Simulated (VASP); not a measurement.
# Mg: molecular dynamics with a thermostat

Mg, P6_3/mmc (no. 194), 16 atoms in the cell. PBE, molecular dynamics; PAW potentials Mg (PBE set).

Ensemble: NVT; Target temperature (K): 600.

## Input

INCAR:
```
GGA      = PE             # functional
PREC     = Normal         # precision mode
ENCUT    = 200            # plane-wave cutoff, eV
EDIFF    = 1E-5           # SCF threshold, eV
NELMIN   = 4            
NELM     = 60             # most SCF steps
ALGO     = Fast           # electronic algorithm
LREAL    = Auto         
LASPH    = T              # aspherical terms in the spheres
ISMEAR   = -1             # smearing method
SIGMA    = 0.05           # smearing width, eV
ISYM     = 0            
LWAVE    = F              # write WAVECAR
LCHARG   = F              # write CHGCAR
IBRION   = 0              # ionic algorithm
NSW      = 80             # ionic steps
POTIM    = 2.0            # step
TEBEG    = 600          
TEEND    = 600          
ISIF     = 2              # what is computed and relaxed
MDALGO   = 1            
ANDERSEN_PROB= 0.05         
RANDOM_SEED= 399587 0 0   
KPAR     = 2             
```

KPOINTS:
```
k-points
0
Monkhorst-Pack
  2 2 2
```

POSCAR:
```
Mg
1.0
    6.4186000000      0.0000000000      0.0000000000
    0.0000000000      5.5586706568      0.0000000000
    0.0000000000      0.0000000000     10.4206000000
Mg
16
Direct
    0.2500000000      0.1666666666      0.3750000000
    0.2500000000      0.1666666666      0.8750000000
    0.7500000000      0.1666666666      0.3750000000
    0.7500000000      0.1666666666      0.8750000000
    0.0000000001      0.6666666666      0.3750000000
    0.0000000001      0.6666666666      0.8750000000
    0.5000000000      0.6666666666      0.3750000000
    0.5000000000      0.6666666666      0.8750000000
    0.0000000000      0.3333333334      0.1250000000
    0.0000000000      0.3333333334      0.6250000000
    0.5000000000      0.3333333334      0.1250000000
    0.5000000000      0.3333333334      0.6250000000
    0.2500000000      0.8333333334      0.1250000000
    0.2500000000      0.8333333334      0.6250000000
    0.7500000000      0.8333333334      0.1250000000
    0.7500000000      0.8333333334      0.6250000000
```

Commands:
```
cat potpaw_PBE.64/Mg/POTCAR > POTCAR
mpirun -np 2 vasp_std > vasp.out
```

## Result

- Mean temperature (K): 431
- Rise of the mean potential energy above the start (meV/atom): 56.3
- Electronic steps per ionic step after the first: 4.0

Course of the run:

| Time (fs) | Temperature (K) | Potential energy less the first (meV/atom) |
|---|---|---|
| 2 | 600 | 0.0 |
| 14 | 480 | 10.7 |
| 26 | 329 | 36.0 |
| 38 | 175 | 57.5 |
| 50 | 165 | 60.0 |
| 62 | 257 | 52.8 |
| 74 | 582 | 49.1 |
| 88 | 620 | 48.5 |
| 100 | 599 | 61.2 |
| 112 | 490 | 73.9 |
| 124 | 335 | 79.6 |
| 136 | 472 | 79.8 |
| 148 | 570 | 81.2 |
| 160 | 536 | 91.5 |

REPORT:
```
MDALGO =   1
         ANDERSEN_PROB =  0.05000000
               SCALING =       0
                 CNEXP =     9.000   14.000
           RANDOM_SEED =            399587                0                0

   original number of atomic DOF:         45
   number of independent constraints:      0
   number of active DOF:                  45

========================================
         MD step No.       1
========================================

  Atomic velocities initialized by STEP_tb

  >Energies
                    E_tot             E_pot             E_kin               EPS                ES
   e_b>   -0.22870802E+02   -0.24034157E+02    0.11633544E+01    0.00000000E+00    0.00000000E+00

  >Temperature
               T_sim     T_inst
   tmprt>    600.000    600.004

  >Thermostat, num. of collisions:                0

           RANDOM_SEED =            399587              198                0

[... steps left out ...]

========================================
         MD step No.      80
========================================

  >Energies
                    E_tot             E_pot             E_kin               EPS                ES
   e_b>   -0.21531047E+02   -0.22569987E+02    0.10389403E+01    0.00000000E+00    0.00000000E+00

  >Temperature
               T_sim     T_inst
   tmprt>    600.000    535.837

  >Thermostat, num. of collisions:                1

           RANDOM_SEED =            399587             9520                0
```

OSZICAR:
```
N       E                     dE             d eps       ncg     rms          rms(c)
DAV:   1     0.122363609323E+02    0.12236E+02   -0.51522E+03   200   0.431E+02
DAV:   2    -0.227151219084E+02   -0.34951E+02   -0.32490E+02   246   0.677E+01
DAV:   3    -0.241193071374E+02   -0.14042E+01   -0.13357E+01   272   0.121E+01
DAV:   4    -0.241355530563E+02   -0.16246E-01   -0.16200E-01   216   0.152E+00
DAV:   5    -0.241357701336E+02   -0.21708E-03   -0.21698E-03   271   0.148E-01    0.281E+00
RMM:   6    -0.240942235838E+02    0.41547E-01   -0.34478E-03   200   0.370E-01    0.180E+00
RMM:   7    -0.240340485338E+02    0.60175E-01   -0.15904E-02   200   0.735E-01    0.916E-02
RMM:   8    -0.240341626373E+02   -0.11410E-03   -0.92359E-04   200   0.164E-01    0.227E-02
RMM:   9    -0.240341550323E+02    0.76051E-05   -0.10576E-04   196   0.531E-02    0.278E-03
RMM:  10    -0.240341565101E+02   -0.14778E-05   -0.30104E-05   147   0.247E-02
      1 T=   600. E= -.22870802E+02 F= -.24034157E+02 E0= -.23992070E+02  EK= 0.11634E+01 SP= 0.00E+00 SK= 0.00E+00
       N       E                     dE             d eps       ncg     rms          rms(c)
[... left out ...]
     77 T=   577. E= -.21528868E+02 F= -.22648002E+02 E0= -.22610014E+02  EK= 0.11191E+01 SP= 0.00E+00 SK= 0.00E+00
     79 T=   511. E= -.21587492E+02 F= -.22578792E+02 E0= -.22540359E+02  EK= 0.99130E+00 SP= 0.00E+00 SK= 0.00E+00
[... last step whole ...]
       N       E                     dE             d eps       ncg     rms          rms(c)
DAV:   1    -0.225698149126E+02    0.89745E-02   -0.47601E-02   202   0.103E+00    0.369E-02
RMM:   2    -0.225699635221E+02   -0.14861E-03   -0.18517E-03   200   0.213E-01    0.219E-02
RMM:   3    -0.225699828747E+02   -0.19353E-04   -0.25679E-04   200   0.813E-02    0.726E-03
RMM:   4    -0.225699868218E+02   -0.39471E-05   -0.28864E-05   155   0.296E-02
     80 T=   536. E= -.21531047E+02 F= -.22569987E+02 E0= -.22531520E+02  EK= 0.10389E+01 SP= 0.00E+00 SK= 0.00E+00
```

Limits: 160 fs of 16 atoms are too short for converged averages.

VASP 6.6.1 took 245 s on 2 cores (Intel Xeon 6975P-C (Granite Rapids)), a shared host.
